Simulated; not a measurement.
**Polymorphs of BF**

Level of theory: DFT PBE, scalar-relativistic, plane waves, PAW. Settings: cutoff 420 eV, Γ-centred meshes spaced at most about 0.3 Å⁻¹, and about 0.25 Å⁻¹ or finer for metals (2π included), Gaussian smearing. No spin polarisation.

The zero of energy is the elements' standard structures at the same level (F₂ as a molecule); no fitted shifts are applied.

These are static total energies at zero pressure. Only the structures computed here compete, so a lower one can exist. No dispersion correction is applied, so the spacing and binding between layers, chains or molecules are poorly described (Cmme, Cmcm at 13.1 Å³/atom, Cmcm at 15.7 Å³/atom, Cmcm at 11.1 Å³/atom, Amm2 and others), and this can change margins and order among such cells. Kohn–Sham gaps at this level usually fall short of measured ones.

Invented guesses were relaxed alike, and ends that match in structure were merged. ΔE counts from the first row. Coordination counts F atoms around B (those within 1.25 times the shortest such distance or 1.15 times the sum of covalent radii; a plus sign parts nearer from farther groups; the shortest distance is added where it is long for a bond; a slash parts the counts of unlike sites). The ends were matched against large subsets of the Crystallography Open Database and the Materials Project, so a missing match doesn't prove that a structure is unreported.

| # | reached from | type and space group | atoms | Å³/atom | coordination | ΔE (meV/atom) | gap on mesh (eV) | in databases |
| --- | --- | --- | --- | --- | --- | --- | --- | --- |
| 1 | random cell with space group Pc | Cmme (No. 67) | 4 | 12.1 | B 1 | 0 | 0.00 | no match |
| 2 | InCl type (Cmc2_1), changed on relaxing | Cmcm (No. 63) | 4 | 13.1 | B 1 | 28 | 0.00 | no match |
| 3 | a relaxed cell, shaken at random and relaxed again | Cmcm (No. 63) | 4 | 15.7 | B 1 | 92 | 0.00 | no match |
| 4 | BaSi type (Cmcm) | Cmcm (No. 63) | 4 | 11.1 | B 2 | 172 | 1.52 | no match |
| 5 | random cell | Amm2 (No. 38) | 8 | 12.6 | B 1/1+1 | 280 | 0.63 | no match |
| 6 | wurtzite type (P6_3mc) | P6_3mc (No. 186) | 4 | 11.2 | B 1 | 826 | 0.00 | no match |
| 7 | CuO type (Cc) | Cc (No. 9) | 4 | 11.9 | B 2 | 1147 | 0.81 | no match |
| 8 | cinnabar type (P3_221) | P3_221 (No. 154) | 6 | 11.6 | B 2 | 1455 | 0.00 | no match |
| 9 | caesium chloride type (Pm-3m) | caesium chloride, Pm-3m (No. 221) | 2 | 10.9 | B 8 from 2.4 Å | 2459 | 0.10 | no match |

The lowest: Space group Cmme (No. 67), orthorhombic, a = 2.946 Å, b = 4.886 Å, c = 6.724 Å. B has 1 F at 1.32 Å and 2 B at 1.75 Å; F is surrounded by 1 B at 1.32 Å. Its energy over the elements is −1.41 eV/atom. It lies below the elements, which doesn't yet make it stable against other compounds or structures. An observed structure of this formula, if there is one, may be missing.

```cif
data_structure
_symmetry_space_group_name_H-M 'Cmme'
_symmetry_Int_Tables_number 67
_cell_length_a 2.9458
_cell_length_b 4.8864
_cell_length_c 6.7236
_cell_angle_alpha 90.000
_cell_angle_beta 90.000
_cell_angle_gamma 90.000
_cell_volume 96.78
loop_
_atom_site_label
_atom_site_type_symbol
_atom_site_symmetry_multiplicity
_atom_site_Wyckoff_symbol
_atom_site_fract_x
_atom_site_fract_y
_atom_site_fract_z
_atom_site_occupancy
B1 B 4 g 0.50000 0.75000 0.57076 1
F1 F 4 g 0.50000 0.25000 0.23312 1
```

The second: Space group Cmcm (No. 63), orthorhombic, a = 2.807 Å, b = 13.178 Å, c = 2.841 Å. B is surrounded by 1 F at 1.32 Å and 2 B at 1.73 Å; F has 1 B at 1.32 Å. Counting F atoms around B, the first and the second both have B 1. The first and the second both hold B–B chains. Cells relaxed within their symmetry can be saddle points. Some structure types and database cells were kept out of the candidates from the start, so a known form may be missing.
